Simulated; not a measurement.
TiOSe, ZrOSe, HfOSe: one prototype (Janus 2H monolayer), with Ti, Zr, Hf on the same site. Each was relaxed with r2SCAN in a plane-wave code, and the gaps are read on those cells (d direct, i indirect). Simulated, non-magnetic, generated structures, which need not be known phases.

(1) Order them by the HSE06 gap, smallest first (an overlap counts as negative).
A. HfOSe
B. ZrOSe
C. TiOSe

(2) And by the lattice length a, shortest first.
A. HfOSe
B. ZrOSe
C. TiOSe

Results:

(1) C (0.91 eV), A (1.21 eV), B (1.29 eV).

(2) C (3.154 Å), A (3.359 Å), B (3.392 Å).

No spin-orbit coupling is included; it can move band edges with weight on the heavy atoms by tenths of an eV.

The meshes of the hybrids are coarse, so their gaps aren't converged to the digits shown.

Cost: 7 of the runs behind this (inputs of 3 atoms) needed 1.9 to 41 s of wall time each (median 14 s), on 2 to 4 threads of AMD EPYC 9R45 (Zen 5), where recorded. Some hosts were shared, so the times are rough. The program was a development build.
